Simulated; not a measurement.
Migration: Cu started in the widest void in zincblende AlN, 65 atoms, charge +1

Method: DFT, PBEsol, PAW, plane waves.

Command:

```sh
dft run in.yaml --threads 8 --pin off --max-ram 118750MiB --runs-dir r --events-out ev --progress --plain --backend cuda --devices 0,
```

The input less its lattice and atoms:

```yaml
crystal:
  symmetry: { detect: false }
kpoints:
  mp_grid: { grid: [1, 1, 1], shift: [0.25, 0.25, 0.25] }
hamiltonian:
  xc: pbesol
total_charge: 1
scf:
  occupations: { method: fermi_dirac, width: 0.01 }
neb:
  images: 5
  f_tol: 0.06
  max_iterations: 90
  relax_end_points: true
```

First end, relaxed:

```
Al N Cu
1.0
     8.75544    0.00000    0.00000
     0.00000    8.75544    0.00000
     0.00000    0.00000    8.75544
Al N Cu
32 32 1
Direct
  0.99965 0.99921 0.99978
  0.99677 0.99635 0.50002
  0.99675 0.49946 0.99690
  0.99921 0.50047 0.50100
  0.49991 0.99636 0.99692
  0.50093 0.99870 0.50105
  0.50096 0.50048 0.99925
  0.51511 0.51471 0.51526
  0.24884 0.24837 0.99910
  0.23524 0.23472 0.51440
  0.24983 0.75256 0.99696
  0.24898 0.75029 0.50104
  0.75296 0.24939 0.99700
  0.75074 0.24855 0.50107
  0.75016 0.74972 0.99988
  0.75323 0.75278 0.50012
  0.24884 0.99857 0.24897
  0.24983 0.99640 0.75309
  0.23525 0.51375 0.23509
  0.24898 0.50051 0.75088
  0.75296 0.99643 0.24995
  0.75016 0.99932 0.75028
  0.75073 0.50049 0.24911
  0.75325 0.49956 0.75331
  0.99905 0.24839 0.24895
  0.99683 0.24939 0.75310
  0.99683 0.75254 0.24995
  0.99977 0.74970 0.75026
  0.51414 0.23478 0.23546
  0.50098 0.24852 0.75087
  0.50098 0.75031 0.24909
  0.50002 0.75280 0.75335
  0.12477 0.12430 0.12486
  0.11716 0.11670 0.63295
  0.11714 0.63243 0.11725
  0.12487 0.62493 0.62550
  0.63277 0.11680 0.11733
  0.62539 0.12440 0.62550
  0.62539 0.62494 0.12496
  0.63346 0.63300 0.63356
  0.37494 0.37456 0.12388
  0.37532 0.37485 0.62649
  0.37512 0.87459 0.12451
  0.37516 0.87471 0.62592
  0.87504 0.37467 0.12453
  0.87518 0.37470 0.62591
  0.87507 0.87466 0.12423
  0.87518 0.87474 0.62631
  0.37498 0.12333 0.37509
  0.37512 0.12395 0.87514
  0.37534 0.62592 0.37542
  0.37516 0.62536 0.87527
  0.87504 0.12397 0.37523
  0.87507 0.12367 0.87523
  0.87517 0.62535 0.37526
  0.87517 0.62576 0.87528
  0.12388 0.37451 0.37506
  0.12438 0.37467 0.87515
  0.12438 0.87459 0.37523
  0.12409 0.87464 0.87519
  0.62633 0.37486 0.37543
  0.62584 0.37470 0.87527
  0.62583 0.87471 0.37526
  0.62618 0.87475 0.87531
  0.37540 0.37534 0.37582
```

The last end differs by the jump below and was relaxed too.

Atom 65 (Cu) jumps. The converged band:

```
image  path length (Å)  energy (eV)  x of the mover (Å)  y (Å)  z (Å)
    0             0.00        0.000               3.287  3.286  3.291
    1             0.36        0.021               3.445  3.442  3.129
    2             0.72       -0.081               3.631  3.628  2.941
    3             1.08       -0.494               3.830  3.826  2.739
    4             1.44       -1.159               4.029  4.025  2.537
    5             1.80       -1.769               4.216  4.213  2.346
    6             2.16       -2.015               4.374  4.370  2.186
```

Highest image (1):

```xyz
65
Lattice="8.7554 0.0000 0.0000 0.0000 8.7554 0.0000 0.0000 0.0000 8.7554" Properties=species:S:1:pos:R:3 pbc="T T T"
Al    8.7528    8.7489    8.7476
Al    8.7506    8.7467    4.3778
Al    8.7192    4.3719    8.7220
Al    8.7404    4.3815    4.3909
Al    4.3758    8.7156    8.7222
Al    4.3855    8.7363    4.3910
Al    4.3789    4.3750    8.7552
Al    4.5050    4.5009    4.5855
Al    2.1705    2.1665    8.7482
Al    2.1351    2.1309    4.4295
Al    2.1844    6.5956    8.7221
Al    2.1717    6.5687    4.3952
Al    6.5993    2.1805    8.7223
Al    6.5727    2.1678    4.3953
Al    6.5640    6.5602    0.0030
Al    6.6015    6.5976    4.3819
Al    2.1747    8.7352    2.1800
Al    2.1877    8.7468    6.5711
Al    1.9836    4.4929    2.0639
Al    2.1761    4.3819    6.5815
Al    6.5987    8.7163    2.1898
Al    6.5741    8.7500    6.5685
Al    6.5675    4.3755    2.1880
Al    6.6006    4.3727    6.6037
Al    8.7392    2.1708    2.1800
Al    8.7506    2.1838    6.5711
Al    8.7199    6.5950    2.1898
Al    8.7538    6.5702    6.5685
Al    4.4967    1.9800    2.0651
Al    4.3859    2.1722    6.5815
Al    4.3794    6.5637    2.1879
Al    4.3766    6.5967    6.6038
N     1.0867    1.0828    1.0974
N     1.0783    1.0745    5.4904
N     1.0076    5.5517    1.0120
N     1.0874    5.4673    5.4822
N     5.5552    1.0041    1.0124
N     5.4713    1.0835    5.4822
N     5.4690    5.4651    1.1007
N     5.5604    5.5565    5.5651
N     3.2692    3.2656    1.0833
N     3.2972    3.2932    5.4997
N     3.2838    7.6538    1.0901
N     3.2839    7.6547    5.4824
N     7.6578    3.2799    1.0902
N     7.6587    3.2801    5.4824
N     7.6615    7.6577    1.0828
N     7.6770    7.6731    5.4783
N     3.2941    1.0641    3.2731
N     3.2840    1.0837    7.6659
N     3.2732    5.4835    3.3008
N     3.2840    5.4749    7.6674
N     7.6579    1.0837    3.2856
N     7.6759    1.0880    7.6488
N     7.6587    5.4752    3.2863
N     7.6622    5.4838    7.6637
N     1.0684    3.2903    3.2729
N     1.0876    3.2801    7.6659
N     1.0874    7.6540    3.2856
N     1.0918    7.6722    7.6487
N     5.4871    3.2692    3.3008
N     5.4789    3.2801    7.6674
N     5.4792    7.6548    3.2863
N     5.4876    7.6584    7.6638
Cu    3.4452    3.4425    3.1290
```

Problem. What are the barriers forward and back?

Solution. 0.021 eV forward and 2.037 eV back, at the single k point (¼, ¼, ¼) without its symmetry partners and without charge corrections. The two differ because the ends are different sites or relaxed into different distortions; from the lower end the barrier is the larger one. The one k point singles out an axis, so the ends can be distorted along it and jumps that symmetry makes equal can differ. The highest image climbed; that it is a first-order saddle isn't proved.

Time: 24 s of wall time on one NVIDIA GB300 with 8 processor threads, on a host shared with other runs; peak host memory 2.2 GiB.
